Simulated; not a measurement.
An input:

```yaml
crystal:
  lattice:
    - [-1.6353030347, 1.6353030347, 1.6353030347]
    - [1.6353030347, -1.6353030347, 1.6353030347]
    - [1.6353030347, 1.6353030347, -1.6353030347]
  atoms:
    - { symbol: Nb, position: [0.0, 0.0, 0.0] }
hamiltonian:
  xc: pbesol
  pseudopotentials:
    kind: paw_fr
    paw:
      Nb: "pseudopotentials/Nb.paw"
basis:
  ecutwfc: 420
  fft_grid_basis: typed
kpoints:
  mp_grid: { grid: [13, 13, 13], shift: [0, 0, 0] }
magnetization:
  noncollinear: true
  spin_orbit: true
scf:
  occupations: { method: fermi_dirac, width: 0.1 }
```

Output

```
Warning: the record states the generating functional pbe (its physics header spells it `PBE`), which answers neither for hamiltonian.xc's functional nor for the pbesol family's — results may be inconsistent (PPs are generated against a specific XC)
Engine: dft, x86_64-unknown-linux-gnu
Pseudopotentials: kind: paw_fr
Pseudopotential: Nb, paw_fr, valence charge 13, recommended cutoff 420 eV (normal) 
Functional definition: PBEsol
  exchange = pbesol_x
  correlation = pbesol_c
non-collinear run that drives no moment, with spin-orbit: no starting moment large enough to seed its density (crystal.atoms[].spin), no starting occupations that ask for one, no magnetisation constraint and no magnetic field, so the semilocal B_xc is pinned to zero
Crystal: 1 atoms, lattice volume = 17.493 Å³
Basis set: ecut = 420 eV, 321 PW (Γ)
Bands: 22, of which v1, the nominal top of the filled ones, is band 13 counted from 1 (12 counted from 0)
Symmetry: 48 space group operations + 48 with time reversal
Magnetic group: BNS 229.141 (UNI 1643), of the structure as read, at distance tolerance 2.6e-5 Å
k-points: 84 of 2197
Projection manifold: j_resolved (fully-relativistic pseudo-atomic orbitals)
Non-local potential: Nb, projectors of the file, l = 0: 3, l = 1: 4, l = 2: 4, l = 3: 2
PAW form: soft (Blöchl's): semilocal exchange-correlation on the pseudo side does not see the compensation charge
PAW frozen core: Nb, regenerated for the run's functional, and the local potential with it (the file was generated under x = pbe(κ = 0.804, μ = 0.2195149727645171), c = pbe(β = 0.06672455060314922))
PAW one-centre angular grid: Nb, 590 points (default); XC on 64 Gauss nodes
Initial density: superposition of atomic densities (chi_scale 0.1, normalization cell)
Initial wavefunctions: pseudopotential atomic-orbital guess
Functional: x = pbesol(κ = 0.804, μ = 0.12345679012345678), c = pbesol(β = 0.046)
SCF iter   1: F=—  HF=-4496.951592 eV  |F-HF|=—  |Δ(HF+E_count)|=         —  Δρ=7.97e-2  dr2=1.21e0  dr2_m=0.00e0 (ungated)  ethr=3.10e-3  |M|=0.00e0 ∫|m|=0.00e0 μB  |m|>n=0.0e0 m-floor=0.0e0 τ_xc=0.0e0  β_m=0.30  ⟨swp⟩=7.3  Hψ=5101  notcnv=0  defer=4
SCF iter   2: F=—  HF=-4496.571009 eV  |F-HF|=—  |Δ(HF+E_count)|=   3.81e-1  Δρ=4.36e-2  dr2=3.02e-1  dr2_m=0.00e0 (ungated)  ethr=3.10e-3  |M|=0.00e0 ∫|m|=0.00e0 μB  |m|>n=0.0e0 m-floor=0.0e0 τ_xc=0.0e0  β_m=0.44  ⟨swp⟩=2.8  Hψ=1936  notcnv=0  defer=202
SCF iter   3: F=—  HF=-4496.463280 eV  |F-HF|=—  |Δ(HF+E_count)|=   1.08e-1  Δρ=1.19e-2  dr2=8.72e-3  dr2_m=0.00e0 (ungated)  ethr=2.32e-3  |M|=0.00e0 ∫|m|=0.00e0 μB  |m|>n=0.0e0 m-floor=0.0e0 τ_xc=0.0e0  β_m=0.67  ⟨swp⟩=3.0  Hψ=1611  notcnv=0  defer=202
SCF iter   4: F=—  HF=-4496.462033 eV  |F-HF|=—  |Δ(HF+E_count)|=   1.25e-3  Δρ=1.13e-3  dr2=2.56e-4  dr2_m=0.00e0 (ungated)  ethr=6.70e-5  |M|=0.00e0 ∫|m|=0.00e0 μB  |m|>n=0.0e0 m-floor=0.0e0 τ_xc=0.0e0  β_m=0.70  ⟨swp⟩=2.1  Hψ=1421  notcnv=0  defer=196
SCF iter   5: F=—  HF=-4496.461928 eV  |F-HF|=—  |Δ(HF+E_count)|=   1.05e-4  Δρ=9.14e-5  dr2=5.50e-7  dr2_m=0.00e0 (ungated)  ethr=1.97e-6  |M|=0.00e0 ∫|m|=0.00e0 μB  |m|>n=0.0e0 m-floor=0.0e0 τ_xc=0.0e0  β_m=0.82  ⟨swp⟩=2.0  Hψ=1308  notcnv=0  defer=196
SCF iter   6: F=—  HF=-4496.461928 eV  |F-HF|=—  |Δ(HF+E_count)|=   3.62e-7  Δρ=8.75e-6  dr2=1.26e-8  dr2_m=0.00e0 (ungated)  ethr=7.69e-10  |M|=0.00e0 ∫|m|=0.00e0 μB  |m|>n=0.0e0 m-floor=0.0e0 τ_xc=0.0e0  β_m=0.86  ⟨swp⟩=2.0  Hψ=1818  notcnv=0
SCF iter   7: F=-4496.461928 eV  HF=-4496.461928 eV  |F-HF|=6.37e-12  |Δ(HF+E_count)|=   4.27e-9  Δρ=6.59e-7  dr2=3.07e-11  dr2_m=0.00e0 (ungated)  ethr=9.67e-11  |M|=0.00e0 ∫|m|=0.00e0 μB  |m|>n=0.0e0 m-floor=0.0e0 τ_xc=0.0e0  ⟨swp⟩=1.0  Hψ=2654  notcnv=0
SCF 1 converged in 7 iterations: F = -4496.461928 eV  dr2 = 3.07e-11
SCF converged after 7 iterations
Magnetization: |M| = 0.0000 μB,  M = (+0.0000, +0.0000, +0.0000) μB
Absolute magnetization: 0.0000 μB (∫|m|)
  site 0: m = (+0.0000, +0.0000, +0.0000) μB, |m| = 0.0000 μB  (R = 1.17 Å)
Free energy (F): -4496.461928 eV
Harris-Foulkes:  -4496.461928 eV  (|F-HF|=6.37e-12)
Internal energy: -4496.419314 eV  (E = F + TS)
E sigma→0 (E₀):  -4496.440621 eV
Entropy (-TS):   -0.042614 eV (-42.614 meV/atom)
Fermi energy:    18.277735 eV
--- Per-component energies (eV) ---
  E_band       = -60.575492
  E_kinetic    = 396.090769
  E_local      = -677.607804  (includes V_loc(G=0)·N_el)
  E_nonlocal   = 121.797491
  E_hartree    = 210.657373
  E_xc         = -174.829226
  E_vxc        = -212.979160  (∫ρ·V_xc dr)
  E_paw        = -3018.806309  (= ΣΔE_a)
  E_vpaw       = -109.191664  (= ΣTr[D̂ρ^β])
  E_aug_tail   = 0.000006  (compensation charges beyond the density's cutoff)
  E_ewald      = -1353.911216
  E_core_change = 0.189602  (= ΣΔE_core)
  E_smearing   = -0.042614  (= −TS)
  E_closure    = 0.000000  (closes the sum)
  Σ components = -4496.461928   (vs F -4496.461928, Δ=0.00e0)
```

Timing: a run of the calculation behind this took 1.3 s on 4 threads (processor not recorded). The program was a development build.
